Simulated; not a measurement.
**Structure optimisation: aluminium, dhcp**

Level of theory: DFT, LDA (PW92), plane waves (420 eV) with PAW, scalar-relativistic. The PAW files were generated under PBE, with cores re-solved for the functional.

k-point mesh 13×13×4, Fermi-Dirac smearing 0.1 eV, no spin polarisation. Cell and atoms relax.

Starting structure:

```yaml
crystal:
  lattice:
    - [2.863481482, 0.0, 0.0]
    - [-1.431740741, 2.4798477067, 0.0]
    - [0.0, 0.0, 9.3521305203]
  atoms:
    - { symbol: Al, position: [0.0, 0.0, 0.0] }
    - { symbol: Al, position: [0.0, 0.0, 0.5] }
    - { symbol: Al, position: [0.3333333333, 0.6666666667, 0.25] }
    - { symbol: Al, position: [0.6666666667, 0.3333333333, 0.75] }
hamiltonian:
  xc: lda
  pseudopotentials:
    kind: paw
    paw:
      Al: "pseudopotentials/Al.paw"
basis:
  ecutwfc: 420
  fft_grid_basis: typed
kpoints:
  mp_grid: { grid: [13, 13, 4], shift: [0, 0, 0] }
magnetization:
  spin_polarized: false
scf:
  occupations: { method: fermi_dirac, width: 0.1 }
relax:
  max_steps: 60
  f_tol: 0.01
  cell: {}
```

Task: What cell does the relaxation end in?

Result: P6_3/mmc with a = 2.806 Å, c = 9.305 Å (c/a = 3.316); 15.87 Å³ per atom against 16.60 at the start (-4.4 %).

Task: How much energy does the relaxation gain?

Result: 8.7 meV per atom.

Path of the relaxation (the plane waves are chosen anew near the end, which can shift the energy a little):

| step | E − E(final) (meV/atom) | V (Å³/atom) | P (GPa) | max force (eV/Å) |
| --- | --- | --- | --- | --- |
| 0 | 8.71 | 16.602 | -3.44 | 0.000 |
| 1 | 0.44 | 15.665 | 1.08 | 0.000 |
| 2 | -0.15 | 15.876 | -0.06 | 0.000 |
| 3 | -0.20 | 15.869 | -0.02 | 0.000 |
| 4 | -0.25 | 15.872 | 0.00 | 0.000 |
| 5 | 0.00 | 15.872 | -0.03 | 0.000 |
| 6 | 0.00 | 15.865 | 0.00 | 0.000 |
| 7 | 0.00 | 15.865 | 0.00 | 0.000 |

Cost: the run behind this (4 atoms in its input) needed 11 s of wall time on 2 threads (processor not recorded). The program was a development build.
